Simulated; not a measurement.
## LaN in the zincblende structure

Method: r²SCAN, scalar-relativistic; no spin polarisation; PAW, 500 eV, Γ-centred 8×8×8 mesh, 0.05 eV Gaussian smearing. The datasets are the program's generated set soft_2.

```
La N
1.0
     0.00000    2.80237    2.80237
     2.80237    0.00000    2.80237
     2.80237    2.80237    0.00000
La N
1 1
Direct
  0.00000 0.00000 0.00000
  0.25000 0.25000 0.25000
```

This is a trial structure; measured cells of the compound in the Crystallography Open Database are in space group Fm-3m (rock salt).

The run above is the reference. The same cell was run again with other input settings; several of them aren't fit for production, so the rows show the settings' effect and aren't properties of the material.

```tsv
keys changed	outcome	ΔE (meV/atom)	P (GPa)	gap on the mesh (eV)	cell moment (μB)	largest force component (eV/Å)	SCF iterations	rough core-seconds	new warnings
none (reference)	converged	0.0	0.0	1.51	–	0.000	–	–	–
basis.ecutwfc: 500 → "700 eV"; scf.n_extra_bands: 2	converged	-2.1	0.0	1.51	–	0.000	7	8	–
hamiltonian.pseudopotentials: {"kind": "paw", "source": "jth"}; basis.ecutrho_ratio: 4 → 12; scf.algorithm: "density_mixing"	converged	–	0.5	1.52	–	0.000	8	8	cutoff below recommended; radial quadrature taken
basis.ecutrho_ratio: 4 → 12	converged	0.0	0.0	1.51	–	0.000	7	10	–
scf.initial_density.chi_scale: 0.0	converged	0.0	0.0	1.51	–	0.000	10	7	–
```

These changes also left energy (to 0.1 meV/atom), pressure, gap, moment and forces as in the reference: scf.algorithm: "direct_min" | scf.initial_density.chi_scale: 0.0 | scf.occupations.width: 0.05 → 0.001.

ΔE is the energy with the smearing extrapolated to zero. It is left out where the change alters the Hamiltonian or the spin treatment. The varied runs start from atomic densities (corrected by the program's trained start where that serves), with the default search for lower states unless a row changes it.

**Question.** What happens with these changes: hamiltonian.xc: "r2scan" → "rpbe"?

**Answer.** outcome converged, P (GPa) 2.3, gap on the mesh (eV) 1.32, largest force component (eV/Å) 0.000, SCF iterations 6, rough core-seconds 3.

**Question.** What happens with these changes: scf.n_extra_bands: 16; scf.eigensolver.kind: "davidson"; basis.precision: "f64"; hamiltonian.xc: "r2scan" → "revpbe"?

**Answer.** outcome converged, P (GPa) 1.8, gap on the mesh (eV) 1.28, largest force component (eV/Å) 0.000, SCF iterations 6, rough core-seconds 4.

Changing scf.initial_density.chi_scale only steers the path to self-consistency, so the energy stays within 0.5 meV/atom.

Changing scf.algorithm only steers the path to self-consistency, so the energy stays within 0.5 meV/atom.

Other pseudopotential files need their own cutoff; where it is too low, pressure and moments show the cutoff and not the files.

Of the reference: Kohn–Sham gaps of semilocal functionals lie under measured ones, often by a third or more. Scalar-relativistic only: spin–orbit splittings of the heavy atoms' levels are missing.

Hardware for the timed runs behind this: 2 threads of Arm Neoverse V1. The hosts were shared with other jobs. The program was a development build.
